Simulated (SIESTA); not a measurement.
BAs:

```xyz
2
Lattice="3.2359 0.0000 0.0000 0.0000 3.2359 0.0000 0.0000 0.0000 3.2359" Properties=species:S:1:pos:R:3 pbc="T T T"
B     0.0000    0.0000    0.0000
As    1.6179    1.6179    1.6179
```

The cell was built by a generator and needn't be a form met in nature.

| Property | Result |
| --- | --- |
| Program | SIESTA 5.4.2 |
| Task | relaxation of cell and atoms |
| Functional | RPBE |
| Potentials or basis | PseudoDojo 0.4 standard (PBE files) |
| Basis | TZP (energy shift 0.002 Ry) |
| Grid cutoff | 500 Ry |
| Energy shift | 0.002 Ry |
| k mesh | 6 × 6 × 6 |
| Occupations | fermi-dirac, width 0.05 eV |
| Spin | no spin polarisation |

At the start: pressure -13.0 GPa; volume 16.94 Å³/atom.

Q: How do energy, volume and symmetry change on relaxing?

A: Over 11 steps the energy falls by 172.9 meV/atom and the volume is 13.47 Å³/atom (-20.5 %); space group Pm-3m (No. 221, to 0.05 Å).

The path:
```csv
step,energy change (eV),largest force (eV/Å),pressure (GPa),volume (Å³)
1,0.0000,0.0000,-12.96,33.88
2,-0.0190,0.0000,-12.82,33.65
3,-0.0234,0.0000,26.98,22.23
4,0.3608,0.0000,-14.14,38.11
5,-0.2897,0.0000,9.41,24.74
6,-0.2802,0.0000,-7.28,29.71
7,-0.3242,0.0000,6.06,25.49
8,-0.3313,0.0000,-3.72,28.22
9,-0.3454,0.0000,0.95,26.68
10,-0.3456,0.0000,-0.30,27.05
11,-0.3458,0.0000,0.06,26.93
```

Final structure:
```yaml
crystal:
  lattice:
    - [2.99756, 0.00000, 0.00000]
    - [0.00000, 2.99756, 0.00000]
    - [0.00000, 0.00000, 2.99756]
  atoms:
    - { symbol: B, position: [0.00000, 0.00000, 0.00000] }
    - { symbol: As, position: [0.50000, 0.50000, 0.50000] }
```

Caveat: semicore shells carry a single zeta, which can move pressures by several GPa and volumes by a few percent; the volume moved by over 15 %; the potentials were made for another functional, which shifts forces and pressure; the basis of atomic orbitals isn't converged, which shifts pressures, moduli and gaps.

Time and hardware: the RPBE cell relaxation behind this (2 atoms in its input) took 10 min of wall time on one thread of Intel Xeon at 2.6 GHz (Ice Lake). Launch command: `siesta < BAs.fdf > BAs.out 2>&1`. The host was shared, so the time is rough.
